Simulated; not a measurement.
KH in the NiAs structure (r2SCAN geometry), in the program:

```cif
data_structure
_symmetry_space_group_name_H-M 'P6_3/mmc'
_symmetry_Int_Tables_number 194
_cell_length_a 3.8961
_cell_length_b 3.8961
_cell_length_c 6.8645
_cell_angle_alpha 90.000
_cell_angle_beta 90.000
_cell_angle_gamma 120.000
_cell_volume 90.24
loop_
_atom_site_label
_atom_site_type_symbol
_atom_site_symmetry_multiplicity
_atom_site_Wyckoff_symbol
_atom_site_fract_x
_atom_site_fract_y
_atom_site_fract_z
_atom_site_occupancy
K1 K 2 a 0.00000 0.00000 0.00000 1
H1 H 2 c 0.33333 0.66667 0.25000 1
```

G0W0@PBE with 339 empty bands, a screening cutoff of 140 eV and a 6×6×2 mesh (PAW, contour deformation) gives 5.782 eV over the mesh points, from a PBE gap of 3.430 eV; it sums over 349 bands with 337 plane waves in the screening and a wave cutoff of 420 eV. The G0W0 figures hold for the stated bands, cutoff and mesh and aren't extrapolated. No spin polarisation and no zero-point or thermal motion; the cell was built from a prototype and may be hypothetical.

**Question.** Estimate the gap with empty bands 623, screening cutoff 210 eV.

**Answer.** 5.817 eV (+0.035 eV), from a Kohn-Sham gap of 3.430 eV.

**Question.** Another run gave a Kohn-Sham gap of 3.430 eV and a G0W0 gap of 5.682 eV, summing over 156 bands with 137 plane waves in the screening and a wave cutoff of 420 eV. What was changed?

**Answer.** Empty bands 146, screening cutoff 80 eV. The counts of bands and plane waves show it.

Cost: 3 timed runs behind this (inputs of 4 atoms) needed 30 s to 7.4 min of wall time each, on 2 threads of Intel Xeon Platinum 8488C (Sapphire Rapids). Launch command: `dft run input.yaml --threads 2 --pin off --max-ram 3686MiB --backend cpu --events-out ev --progress --plain --runs-dir out`. The hosts were shared with other jobs. The program was a development build.
